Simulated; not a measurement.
input.yaml

```yaml
crystal:
  lattice:
    - [-2.9183853751, 2.9183853751, 2.9183853751]
    - [2.9183853751, -2.9183853751, 2.9183853751]
    - [2.9183853751, 2.9183853751, -2.9183853751]
  atoms:
    - { symbol: Rb, position: [0.0, 0.0, 0.0] }
hamiltonian:
  xc: revpbe0
  pseudopotentials:
    kind: paw
    paw:
      Rb: "pseudopotentials/Rb.paw"
basis:
  ecutwfc: 420
  fft_grid_basis: typed
kpoints:
  mp_grid: { grid: [4, 4, 4], shift: [0, 0, 0] }
magnetization:
  spin_polarized: false
scf:
  occupations: { method: fermi_dirac, width: 0.1 }
```

Output

```
Engine: dft, aarch64-unknown-linux-gnu
Pseudopotentials: kind: paw
Pseudopotential: Rb, paw, valence charge 9, recommended cutoff 420 eV (normal) 
Functional definition: revPBE0
  parameter a = 0.25
  parameter kappa = 1.245
  parameter beta = 0.06672455060314922
  exchange = (1 - a)*pbe_x(kappa = kappa, mu = beta*pi^2/3) + a*exact_x
  correlation = pbe_c(beta = beta)
Crystal: 1 atoms, lattice volume = 99.423 Å³
Basis set: ecut = 420 eV, 1961 PW (Γ)
Bands: 9, of which v1, the nominal top of the filled ones, is band 5 counted from 1 (4 counted from 0)
Symmetry: 48 space group operations
Space group: Im-3m (ITA 229), of the structure as read, at distance tolerance 4.6e-5 Å
k-points: 8 of 64
Non-local potential: Rb, projectors of the file, l = 0: 3, l = 1: 2, l = 2: 2
PAW form: soft (Blöchl's): semilocal exchange-correlation on the pseudo side does not see the compensation charge
PAW frozen core: Rb, regenerated for the run's functional, and the local potential with it (the file was generated under x = pbe(κ = 0.804, μ = 0.2195149727645171), c = pbe(β = 0.06672455060314922))
PAW one-centre angular grid: Rb, 110 points (default); XC on 64 Gauss nodes
Initial density: superposition of atomic densities (neutral atoms: chi_scale 0, normalization atom), corrected by the library's trained network
Initial wavefunctions: pseudopotential atomic-orbital guess
Functional: x = revpbe(κ = 1.245, μ = 0.2195149727645171), c = pbe(β = 0.06672455060314922), warm-up for x = 0.75 revpbe(κ = 1.245, μ = 0.2195149727645171) + 0.25 exact, c = pbe(β = 0.06672455060314922)
SCF iter   1: F=—  HF=-3272.179165 eV  |F-HF|=—  |Δ(HF+E_count)|=         —  Δρ=1.17e-3  dr2=5.86e-4  ethr=1.77e-3  ⟨swp⟩=12.1  Hψ=456  notcnv=0
SCF iter   2: F=—  HF=-3272.179485 eV  |F-HF|=—  |Δ(HF+E_count)|=   3.20e-4  Δρ=6.78e-4  dr2=2.04e-4  ethr=6.51e-6  ⟨swp⟩=3.2  Hψ=152  notcnv=0  defer=1
iter 3 solved again at ethr=1.05e-7 eV; its pass at ethr=2.26e-6 eV (dr2=9.42e-6 eV) is discarded
SCF iter   3: F=—  HF=-3272.179679 eV  |F-HF|=—  |Δ(HF+E_count)|=   1.94e-4  Δρ=9.82e-5  dr2=9.61e-6  ethr=1.05e-7  ⟨swp⟩=2.8  Hψ=262  notcnv=0
SCF iter   4: F=—  HF=-3272.179686 eV  |F-HF|=—  |Δ(HF+E_count)|=   7.13e-6  Δρ=1.03e-4  dr2=5.91e-6  ethr=1.05e-7  ⟨swp⟩=3.0  Hψ=152  notcnv=0
SCF iter   5: F=—  HF=-3272.179686 eV  |F-HF|=—  |Δ(HF+E_count)|=   2.71e-7  Δρ=4.84e-5  dr2=1.45e-6  ethr=6.57e-8  ⟨swp⟩=2.0  Hψ=112  notcnv=0
SCF iter   6: F=—  HF=-3272.179686 eV  |F-HF|=—  |Δ(HF+E_count)|=   1.32e-7  Δρ=5.98e-6  dr2=4.19e-8  ethr=1.61e-8  ⟨swp⟩=2.9  Hψ=131  notcnv=0
SCF iter   7: F=—  HF=-3272.179686 eV  |F-HF|=—  |Δ(HF+E_count)|=   1.04e-8  Δρ=2.00e-6  dr2=3.13e-9  ethr=4.65e-10  ⟨swp⟩=3.5  Hψ=140  notcnv=0
SCF iter   8: F=-3272.179686 eV  HF=-3272.179686 eV  |F-HF|=6.91e-11  |Δ(HF+E_count)|=  4.64e-10  Δρ=1.72e-7  dr2=2.38e-11  ethr=3.47e-11  ⟨swp⟩=3.0  Hψ=144  notcnv=0
SCF 1 converged in 8 iterations: F = -3272.179686 eV  dr2 = 2.38e-11
Initial density: handed on by an earlier stage of this run
Initial wavefunctions: those handed on with the density
Functional: x = 0.75 revpbe(κ = 1.245, μ = 0.2195149727645171) + 0.25 exact, c = pbe(β = 0.06672455060314922)
Frozen-core exchange: fock
iter 1 solved again at ethr=1.51e-6 eV; its pass at ethr=1.00e-1 eV (dr2=1.36e-4 eV) is discarded
SCF iter   1: F=—  HF=-3273.211639 eV  |F-HF|=—  |Δ(HF+E_count)|=         —  Δρ=6.01e-4  dr2=2.38e-4  ethr=1.51e-6  ⟨swp⟩=7.2  Hψ=452  notcnv=0
SCF iter   2: F=—  HF=-3273.211732 eV  |F-HF|=—  |Δ(HF+E_count)|=   9.29e-5  Δρ=2.95e-4  dr2=1.13e-4  ethr=1.51e-6  ⟨swp⟩=2.1  Hψ=111  notcnv=0
SCF iter   3: F=—  HF=-3273.211772 eV  |F-HF|=—  |Δ(HF+E_count)|=   4.00e-5  Δρ=8.83e-6  dr2=7.13e-5  ethr=4.83e-7  ⟨swp⟩=2.6  Hψ=116  notcnv=0
SCF iter   4: F=—  HF=-3273.212574 eV  |F-HF|=—  |Δ(HF+E_count)|=   8.02e-4  Δρ=6.21e-5  dr2=4.95e-6  ethr=8.47e-10  ⟨swp⟩=5.6  Hψ=323  notcnv=0  defer=1
SCF iter   5: F=—  HF=-3273.212575 eV  |F-HF|=—  |Δ(HF+E_count)|=   1.06e-6  Δρ=5.41e-6  dr2=1.37e-6  ethr=8.47e-10  ⟨swp⟩=3.8  Hψ=196  notcnv=0
SCF iter   6: F=-3273.212588 eV  HF=-3273.212588 eV  |F-HF|=1.02e-8  |Δ(HF+E_count)|=   1.24e-5  Δρ=9.51e-6  dr2=1.35e-7  ethr=1.43e-10  ⟨swp⟩=4.6  Hψ=256  notcnv=0  defer=1
SCF 2 stopped early in 6 iterations: F = -3273.212588 eV  dr2 = 1.35e-7
hybrid outer 1: dexx = +9.179e-4 eV, tail = 7.32e-7 eV
Frozen-core exchange: fock
SCF iter   1: F=—  HF=-3273.212582 eV  |F-HF|=—  |Δ(HF+E_count)|=         —  Δρ=9.33e-6  dr2=3.91e-7  ethr=4.07e-8  ⟨swp⟩=4.4  Hψ=203  notcnv=0
iter 2 solved again at ethr=2.74e-11 eV; its pass at ethr=6.56e-10 eV (dr2=2.47e-9 eV) is discarded
SCF iter   2: F=—  HF=-3273.212582 eV  |F-HF|=—  |Δ(HF+E_count)|=   2.24e-8  Δρ=3.40e-6  dr2=3.37e-7  ethr=2.74e-11  ⟨swp⟩=2.5  Hψ=253  notcnv=0
SCF iter   3: F=-3273.212591 eV  HF=-3273.212591 eV  |F-HF|=4.05e-9  |Δ(HF+E_count)|=   8.25e-6  Δρ=2.24e-6  dr2=6.46e-9  ethr=2.74e-11  ⟨swp⟩=4.1  Hψ=179  notcnv=0  defer=1
SCF 3 converged in 3 iterations: F = -3273.212591 eV  dr2 = 6.46e-9
hybrid outer 2: dexx = +1.753e-8 eV, tail = 1.45e-8 eV, Δε = 8.31e-4 eV (about 1.32e-4 eV left of the loop's levels)
hybrid SCF converged: 2 outer / 9 inner (+8 warm-up), last move |dexx| = 1.75e-8 eV, tail = 1.45e-8 eV
Stability not checked: this state was not tested for a lower state beside it, because the functional holds exact exchange (a hybrid, or Hartree-Fock), whose exchange loop this test does not read (fock_operator; see scf.lower_state_search)
Free energy (F): -3273.212591 eV
Frozen-core exchange: fock
Harris-Foulkes:  -3273.212591 eV  (|F-HF|=4.05e-9)
Internal energy: -3273.160588 eV  (E = F + TS)
E sigma→0 (E₀):  -3273.186589 eV
Entropy (-TS):   -0.052003 eV (-52.003 meV/atom)
Fermi energy:    1.684771 eV
--- Per-component energies (eV) ---
  E_band       = -138.712284
  E_kinetic    = 190.969013
  E_local      = -725.287398  (includes V_loc(G=0)·N_el)
  E_nonlocal   = 172.053278
  E_hartree    = 206.036313
  E_xc         = -100.051107
  E_vxc        = -104.431850  (∫ρ·V_xc dr)
  E_exx        = -22.943693  (= α·E_x^exact, valence–valence)
  E_paw        = -2629.928145  (= ΣΔE_a)
  E_vpaw       = -38.202233  (= ΣTr[D̂ρ^β])
  E_aug_tail   = -0.000001  (compensation charges beyond the density's cutoff)
  E_ewald      = -363.616936
  E_core_change = -0.391912  (= ΣΔE_core)
  E_smearing   = -0.052003  (= −TS)
  E_closure    = 0.000000  (closes the sum)
  Σ components = -3273.212591   (vs F -3273.212591, Δ=0.00e0)
--- Band table (eV; the first three rows and the last of 8) ---
  k-point 0: bands = ["-30.2687", "-13.1308", "-13.1308", "-13.1308", "-0.9007", "6.1340", "6.1340"]
  k-point 1: bands = ["-30.2673", "-13.1672", "-13.1425", "-13.1306", "-0.0329", "4.7478", "5.4194"]
  k-point 2: bands = ["-30.2659", "-13.2022", "-13.1542", "-13.1302", "2.3213", "2.6644", "4.9788"]
  k-point 7: bands = ["-30.2637", "-13.1810", "-13.1810", "-13.1810", "3.5554", "3.5554", "5.2974"]
  guard bands above this table: 2 of the run's 9 bands. The solve was not asked for them (output.publish_guard_bands: true or output.eigenvalues: true publishes all)
```

The run behind this took 5.3 s of wall time on 4 threads (processor not recorded). The program was a development build.
